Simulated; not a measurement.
# ScBi (rocksalt type): from bands to localised orbitals, part 3 of 3

Where do the localised orbitals of ScBi (rocksalt type) sit, how far are they spread, and how do the settings change that? The runs, in order: PBE, anion s p, 6×6×6; PBE, anion s p, 4×4×4; PBE, anion p, 6×6×6; PBE, metal d and anion p, 6×6×6; PBE, metal d and anion p, disentangled, 6×6×6; PBE, metal d, 6×6×6; r2SCAN, anion s p, 6×6×6; r2SCAN, anion p, 6×6×6; r2SCAN, metal d, 6×6×6 (level, trial orbitals, Wannier mesh).

Plane waves, PAW; no spin-orbit coupling unless a run is so named.

### Step 9. r2SCAN, anion p, 6×6×6

The input, input.yaml:

```yaml
crystal:
  lattice:
    - [0.0, 3.0069059513, 3.0069059513]
    - [3.0069059513, 0.0, 3.0069059513]
    - [3.0069059513, 3.0069059513, 0.0]
  atoms:
    - { symbol: Sc, position: [0.0, 0.0, 0.0] }
    - { symbol: Bi, position: [0.5, 0.5, 0.5] }
kpoints:
  mp_grid: { grid: [6, 6, 6] }
  band_path:
    path:
      - [[0.0, 0.0, 0.0], [0.5, -4.659168460561e-35, 0.5], [0.625, 0.25, 0.625]]
      - [[0.375, 0.375, 0.75], [0.0, 0.0, 0.0], [0.5, 0.5, 0.5], [0.5, 0.25, 0.75], [0.5, -4.659168460561e-35, 0.5]]
    npoints: 10
hamiltonian:
  xc: r2scan
scf:
  occupations: { method: fermi_dirac, width: 0.02 }
  n_extra_bands: 6
output:
  forces: false
  stress: false
  eigenvalues: true
  wannier:
    kmesh: [6, 6, 6]
    projections: [{ species: Bi, l: p, shell: 6 }]
    minimise: true
    write_hr: true
    conv_tol: 1.0e-08
    max_iter: 3000
```

Launch:

```bash
dft run input.yaml --threads 4 --pin off --max-ram 3686MiB --backend cpu --events-out ev --progress --plain --runs-dir out
```

Log, shortened:

```text
Warning: RAYON_NUM_THREADS=4 ignored (pool sized by the plan → 4); use --threads N
scf.n_extra_bands = 6 over 13 filled bands (N_el = 26.0): the run solves 19 bands
[...]
Pseudopotentials: kind: paw
Pseudopotential: Sc, paw, valence charge 11, recommended cutoff 500 eV (meta_gga), Sc.paw
Pseudopotential: Bi, paw, valence charge 15, recommended cutoff 500 eV (meta_gga), Bi.paw
Functional definition: r2SCAN
[...]
Crystal: 2 atoms, lattice volume = 54.374 Å³
[...]
Fermi energy:    10.750222 eV
[...]
--- Band table (eV; the first three rows and the last of 16) ---
  k-point 0: bands = ["-41.6022", "-19.2269", "-19.2269", "-19.2269", "-11.9892", "-11.9892", "-11.9277", "-11.9277", "-11.9277", "-1.3234", "11.7241", "11.7241", "11.7241", "11.9498", "11.9498", "12.0022", "12.0022", "12.0022", "14.8868"]
[...]
Wannier search: line search 1 of at most 3000: gauge-dependent spread (as the search counts it) 0.3276415 Å², largest recent change 8.2e-4 Å² and fall left 5.5e-8 Å² against conv_tol 1.0e-8 Å², 0 stops escaped
```

Run time: 3.6 s. Hardware: 4 threads of Arm Neoverse V2, shared host; peak memory 0.45 GiB.

wannier.win names the bands that the functions span: combinations of 11-18 (counted from 1; 13 are filled by count, though the bands overlap). Combinations are drawn from entangled bands, so such a model needn't follow any one band.

The head of wannier.spreads.toml:

```toml
omega_i_ang2 = 11.703178015611336
omega_d_ang2 = 0.00000000000000000000007429926321198294
omega_od_ang2 = 0.2822830042038804
omega_total_ang2 = 11.985461019815215
least_projectability = 0.6868303428194472
b_vectors_match_mmn = true
n_iter = 33
converged = true
rejected_fitted_steps = 0
```

The functions (centres in Å, on-site energies from the highest level of the last filled band):

```
n      x      y      z  spread (Å²)  on-site (eV)  nearest atoms  distance (Å)
1  3.007  3.007  3.007        3.995        -3.136            Bi2          0.00
2  3.007  3.007  3.007        3.995        -3.136            Bi2          0.00
3  3.007  3.007  3.007        3.995        -3.136            Bi2          0.00
```

Along the path each interpolated band stays within 0.41, 0.64, 0.67 eV of the nearest computed level, from the lowest band up.

### Step 10. r2SCAN, metal d, 6×6×6

input.yaml, as its differences from that of step 9:

```diff
@@ -26,3 +26,3 @@
     kmesh: [6, 6, 6]
-    projections: [{ species: Bi, l: p, shell: 6 }]
+    projections: [{ species: Sc, l: d, shell: 3 }]
     minimise: true
@@ -31 +31,5 @@
     max_iter: 3000
+  write_density: true
+  write_potential: true
+  elf: true
+  volumetric_format: npy
```

Launch:

```bash
dft run input.yaml --threads 4 --pin off --max-ram 3686MiB --backend cpu --events-out ev --progress --plain --runs-dir out
```

Log, shortened:

```text
Warning: RAYON_NUM_THREADS=4 ignored (pool sized by the plan → 4); use --threads N
scf.n_extra_bands = 6 over 13 filled bands (N_el = 26.0): the run solves 19 bands
[...]
[... 4 set-up lines as earlier in the session ...]
[...]
Crystal: 2 atoms, lattice volume = 54.374 Å³
[...]
Fermi energy:    10.750222 eV
[...]
--- Band table (eV; the first three rows and the last of 16) ---
  k-point 0: bands = ["-41.6022", "-19.2269", "-19.2269", "-19.2269", "-11.9892", "-11.9892", "-11.9277", "-11.9277", "-11.9277", "-1.3234", "11.7241", "11.7241", "11.7241", "11.9498", "11.9498", "12.0022", "12.0022", "12.0022", "14.8868"]
[...]
Wannier search: line search 1 of at most 3000: gauge-dependent spread (as the search counts it) 0.2078886 Å², largest recent change 3.6e-2 Å² and fall left 1.7e-5 Å² against conv_tol 1.0e-8 Å², 0 stops escaped
```

Run time: 2.9 s. Hardware: 4 threads of Arm Neoverse V2, shared host; peak memory 0.43 GiB.

wannier.win names the bands that the functions span: combinations of 11-18 (counted from 1; 13 are filled by count, though the bands overlap). Combinations are drawn from entangled bands, so such a model needn't follow any one band.

The head of wannier.spreads.toml:

```toml
omega_i_ang2 = 13.684101594549567
omega_d_ang2 = 0.00000000000000000000007808105181083525
omega_od_ang2 = 0.20787012034108523
omega_total_ang2 = 13.891971714890651
least_projectability = 0.37043894842961334
b_vectors_match_mmn = true
n_iter = 8
converged = true
rejected_fitted_steps = 0
```

The functions (centres in Å, on-site energies from the highest level of the last filled band):

```
n      x      y      z  spread (Å²)  on-site (eV)  nearest atoms  distance (Å)
1  0.000  0.000  0.000        3.655        -0.138            Sc1          0.00
2  0.000  0.000  0.000        2.193         0.485            Sc1          0.00
3  0.000  0.000  0.000        2.193         0.485            Sc1          0.00
4  0.000  0.000  0.000        3.657        -0.138            Sc1          0.00
5  0.000  0.000  0.000        2.193         0.485            Sc1          0.00
```

Along the path each interpolated band stays within 1.68, 1.46, 1.35, 0.43, 0.43 eV of the nearest computed level, from the lowest band up.

Misses of an eV or more mean that the model does not follow those bands.

### Step 11. All runs side by side

```
                                          run  functions  total spread (Å²)  invariant part (Å²)  mean spread (Å²)  largest miss of a band (eV)   time
                        PBE, anion s p, 6×6×6          4             12.784               10.927             3.196                         0.78    2 s
                        PBE, anion s p, 4×4×4          4             10.862                9.126             2.715                         0.68  1.2 s
                          PBE, anion p, 6×6×6          3             12.647               12.341             4.216                         0.78  1.8 s
              PBE, metal d and anion p, 6×6×6          8             22.319               20.256             2.790                         0.39  1.6 s
PBE, metal d and anion p, disentangled, 6×6×6          8             17.940               16.758             2.243                         0.56  2.5 s
                          PBE, metal d, 6×6×6          5             13.772               13.576             2.754                         1.54    2 s
                     r2SCAN, anion s p, 6×6×6          4             12.078               10.220             3.020                         0.67  4.1 s
                       r2SCAN, anion p, 6×6×6          3             11.985               11.703             3.995                         0.67  3.6 s
                       r2SCAN, metal d, 6×6×6          5             13.892               13.684             2.778                         1.68  2.9 s
```

### Step 12. Summary of results

This closing draws on all 3 parts.

```
                                                   quantity                         value
                        total spread, PBE, anion s p, 6×6×6     12.78 Å² over 4 functions
                        total spread, PBE, anion s p, 4×4×4     10.86 Å² over 4 functions
                          total spread, PBE, anion p, 6×6×6     12.65 Å² over 3 functions
              total spread, PBE, metal d and anion p, 6×6×6     22.32 Å² over 8 functions
total spread, PBE, metal d and anion p, disentangled, 6×6×6     17.94 Å² over 8 functions
                          total spread, PBE, metal d, 6×6×6     13.77 Å² over 5 functions
                     total spread, r2SCAN, anion s p, 6×6×6     12.08 Å² over 4 functions
                       total spread, r2SCAN, anion p, 6×6×6     11.99 Å² over 3 functions
                       total spread, r2SCAN, metal d, 6×6×6     13.89 Å² over 5 functions
                                   centres of the first set  0.65 Å from the nearest atom
```

**Reading.** With PBE, anion s p, 6×6×6 the 4 functions move off the atoms, with a mean spread of 3.20 Å²; 85 % of the total is gauge invariant. The total spread goes from 10.86 Å² on 4×4×4 to 12.78 Å² on 6×6×6: finite differences in k understate it on coarse meshes, while the largest miss of a band goes from 0.68 to 0.78 eV. On one set and mesh the functional gives 12.78 (PBE), 12.08 (r2SCAN) Å². The disentangled models miss some band by up to 0.6 eV, which may lie outside their frozen windows.
